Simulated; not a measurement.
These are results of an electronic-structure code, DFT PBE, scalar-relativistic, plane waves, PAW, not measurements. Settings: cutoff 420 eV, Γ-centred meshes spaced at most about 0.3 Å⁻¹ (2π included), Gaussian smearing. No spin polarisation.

All energies are static (0 K, no zero-point motion).

Two forms of NaHF2 were relaxed alike.

1. Space group C2/m (No. 12), monoclinic, a = 6.713 Å, b = 4.753 Å, c = 6.279 Å, β = 106.4°. Around Na lie 3 F at 2.26–2.37 Å and 2 F at 2.58 Å; H is surrounded by 1 F at 1.03 Å and 1 F at 1.34 Å; F on its first site has 1 H at 1.03 Å and 1 Na at 2.26 Å; F on its second site has 1 H at 1.34 Å, 2 Na at 2.26–2.37 Å, 1 F at 2.37 Å and 2 Na at 2.58 Å.

2. Space group Amm2 (No. 38), orthorhombic, a = 3.195 Å, b = 5.141 Å, c = 6.005 Å. Na has 4 F at 2.32 Å, 2 H at 2.73 Å and 4 F at 2.88 Å; H has 2 F at 1.14 Å; F is surrounded by 1 H at 1.14 Å, 1 F at 2.28 Å and 2 Na at 2.32 Å.

Question: Which form is favoured at zero pressure, and by what margin per atom?

Answer: Cell 2 is lower, by 39 meV/atom. Cell 1 has space group C2/m (No. 12), 12.0 Å³/atom and a gap of 6.01 eV on its mesh; cell 2 has space group Amm2 (No. 38), 12.3 Å³/atom and a gap of 6.22 eV. Counting F or H atoms around Na (for each partner element, those within 1.25 times its shortest distance or 1.15 times the sum of covalent radii, where it is the nearest in units of that sum or under 1.3; a plus sign parts groups by distance over the sum of covalent radii), cell 1 has Na 5 and cell 2 has Na 4+4. Both come from invented guesses. The lowest form computed isn't among them: it has space group R-3m (No. 166), 12.5 Å³/atom, is reached from a cell as deposited in COD and lies 79 meV/atom below the best shown.

Kohn–Sham gaps at this level usually fall short of measured ones. With hydrogen, zero-point motion can shift such differences by 10 meV/atom or more. Cells relaxed within their symmetry can be saddle points. Some candidate types were left out of the draw beforehand, so a known form may be missing.
